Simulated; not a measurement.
Input

```yaml
crystal:
  lattice:
    - [2.6094758735, 0.0, 0.0]
    - [-1.3047379368, 2.2598723971, 0.0]
    - [0.0, 0.0, 4.8000909814]
  atoms:
    - { symbol: Zn, position: [0.3333333333, 0.6666666667, 0.25] }
    - { symbol: Zn, position: [0.6666666667, 0.3333333333, 0.75] }
hamiltonian:
  xc: pbesol
  pseudopotentials:
    kind: paw_fr
    paw:
      Zn: "pseudopotentials/Zn.paw"
basis:
  ecutwfc: 420
  fft_grid_basis: typed
kpoints:
  mp_grid: { grid: [14, 14, 7], shift: [0, 0, 0] }
magnetization:
  noncollinear: true
  spin_orbit: true
scf:
  occupations: { method: fermi_dirac, width: 0.1 }
```

Terminal output

```
Warning: the record states the generating functional pbe (its physics header spells it `PBE`), which answers neither for hamiltonian.xc's functional nor for the pbesol family's — results may be inconsistent (PPs are generated against a specific XC)
Engine: dft, x86_64-unknown-linux-gnu
Pseudopotentials: kind: paw_fr
Pseudopotential: Zn, paw_fr, valence charge 12, recommended cutoff 420 eV (normal) 
Functional definition: PBEsol
  exchange = pbesol_x
  correlation = pbesol_c
non-collinear run that drives no moment, with spin-orbit: no starting moment large enough to seed its density (crystal.atoms[].spin), no starting occupations that ask for one, no magnetisation constraint and no magnetic field, so the semilocal B_xc is pinned to zero
Crystal: 2 atoms, lattice volume = 28.307 Å³
Basis set: ecut = 420 eV, 563 PW (Γ)
Bands: 32, of which v1, the nominal top of the filled ones, is band 24 counted from 1 (23 counted from 0)
Symmetry: 24 space group operations + 24 with time reversal
Magnetic group: BNS 194.264 (UNI 1494), of the structure as read, at distance tolerance 3.0e-5 Å
k-points: 96 of 1372
Projection manifold: j_resolved (fully-relativistic pseudo-atomic orbitals)
Non-local potential: Zn, projectors of the file, l = 0: 2, l = 1: 4, l = 2: 6, l = 3: 2
PAW form: soft (Blöchl's): semilocal exchange-correlation on the pseudo side does not see the compensation charge
PAW frozen core: Zn, regenerated for the run's functional, and the local potential with it (the file was generated under x = pbe(κ = 0.804, μ = 0.2195149727645171), c = pbe(β = 0.06672455060314922))
PAW one-centre angular grid: Zn, 590 points (default); XC on 64 Gauss nodes
Initial density: superposition of atomic densities (chi_scale 0.1, normalization cell)
Initial wavefunctions: pseudopotential atomic-orbital guess
Functional: x = pbesol(κ = 0.804, μ = 0.12345679012345678), c = pbesol(β = 0.046)
SCF iter   1: F=—  HF=-6562.259465 eV  |F-HF|=—  |Δ(HF+E_count)|=         —  Δρ=6.50e-2  dr2=9.64e-1  dr2_m=0.00e0 (ungated)  ethr=3.10e-3  |M|=0.00e0 ∫|m|=0.00e0 μB  |m|>n=0.0e0 m-floor=0.0e0 τ_xc=0.0e0  β_m=0.30  ⟨swp⟩=8.5  Hψ=9274  notcnv=0  defer=20
SCF iter   2: F=—  HF=-6562.039225 eV  |F-HF|=—  |Δ(HF+E_count)|=   2.20e-1  Δρ=3.14e-2  dr2=2.71e-1  dr2_m=0.00e0 (ungated)  ethr=3.10e-3  |M|=0.00e0 ∫|m|=0.00e0 μB  |m|>n=0.0e0 m-floor=0.0e0 τ_xc=0.0e0  β_m=0.39  ⟨swp⟩=3.0  Hψ=3210  notcnv=0  defer=200
SCF iter   3: F=—  HF=-6561.957186 eV  |F-HF|=—  |Δ(HF+E_count)|=   8.20e-2  Δρ=1.29e-2  dr2=4.04e-2  dr2_m=0.00e0 (ungated)  ethr=1.13e-3  |M|=0.00e0 ∫|m|=0.00e0 μB  |m|>n=0.0e0 m-floor=0.0e0 τ_xc=0.0e0  β_m=0.57  ⟨swp⟩=2.4  Hψ=2032  notcnv=0  defer=200
SCF iter   4: F=—  HF=-6561.939821 eV  |F-HF|=—  |Δ(HF+E_count)|=   1.74e-2  Δρ=3.79e-3  dr2=1.25e-3  dr2_m=0.00e0 (ungated)  ethr=1.68e-4  |M|=0.00e0 ∫|m|=0.00e0 μB  |m|>n=0.0e0 m-floor=0.0e0 τ_xc=0.0e0  β_m=0.78  ⟨swp⟩=2.1  Hψ=2824  notcnv=0  defer=200
SCF iter   5: F=—  HF=-6561.940994 eV  |F-HF|=—  |Δ(HF+E_count)|=   1.17e-3  Δρ=1.37e-4  dr2=3.37e-6  dr2_m=0.00e0 (ungated)  ethr=5.22e-6  |M|=0.00e0 ∫|m|=0.00e0 μB  |m|>n=0.0e0 m-floor=0.0e0 τ_xc=0.0e0  β_m=0.81  ⟨swp⟩=2.0  Hψ=2416  notcnv=0  defer=200
SCF iter   6: F=—  HF=-6561.940993 eV  |F-HF|=—  |Δ(HF+E_count)|=   5.11e-7  Δρ=3.76e-5  dr2=2.65e-7  dr2_m=0.00e0 (ungated)  ethr=1.41e-8  |M|=0.00e0 ∫|m|=0.00e0 μB  |m|>n=0.0e0 m-floor=0.0e0 τ_xc=0.0e0  β_m=0.86  ⟨swp⟩=2.4  Hψ=2376  notcnv=0  defer=200
SCF iter   7: F=-6561.940993 eV  HF=-6561.940993 eV  |F-HF|=5.04e-10  |Δ(HF+E_count)|=   4.15e-8  Δρ=1.58e-6  dr2=4.51e-10  dr2_m=0.00e0 (ungated)  ethr=4.17e-10  |M|=0.00e0 ∫|m|=0.00e0 μB  |m|>n=0.0e0 m-floor=0.0e0 τ_xc=0.0e0  ⟨swp⟩=3.0  Hψ=4110  notcnv=0
SCF 1 converged in 7 iterations: F = -6561.940993 eV  dr2 = 4.51e-10
SCF converged after 7 iterations
Magnetization: |M| = 0.0000 μB,  M = (+0.0000, +0.0000, +0.0000) μB
Absolute magnetization: 0.0000 μB (∫|m|)
  site 0: m = (+0.0000, +0.0000, +0.0000) μB, |m| = 0.0000 μB  (R = 1.08 Å)
  site 1: m = (+0.0000, +0.0000, +0.0000) μB, |m| = 0.0000 μB  (R = 1.08 Å)
Free energy (F): -6561.940993 eV
Harris-Foulkes:  -6561.940993 eV  (|F-HF|=5.04e-10)
Internal energy: -6561.926752 eV  (E = F + TS)
E sigma→0 (E₀):  -6561.933872 eV
Entropy (-TS):   -0.014241 eV (-7.121 meV/atom)
Fermi energy:    11.958363 eV
--- Per-component energies (eV) ---
  E_band       = 116.020315
  E_kinetic    = 263.703787
  E_local      = -2979.872062  (includes V_loc(G=0)·N_el)
  E_nonlocal   = 1222.668157
  E_hartree    = 1248.716566
  E_xc         = -273.647002
  E_vxc        = -107.914659  (∫ρ·V_xc dr)
  E_paw        = -3574.789393  (= ΣΔE_a)
  E_vpaw       = -779.998732  (= ΣTr[D̂ρ^β])
  E_aug_tail   = -0.000747  (compensation charges beyond the density's cutoff)
  E_ewald      = -2470.306021
  E_core_change = 1.599964  (= ΣΔE_core)
  E_smearing   = -0.014241  (= −TS)
  E_closure    = 0.000000  (closes the sum)
  Σ components = -6561.940993   (vs F -6561.940993, Δ=0.00e0)
```

Time and hardware: a run of the calculation behind this (2 atoms in its input) took 1.3 s of wall time on 4 threads (processor not recorded). The program was a development build.
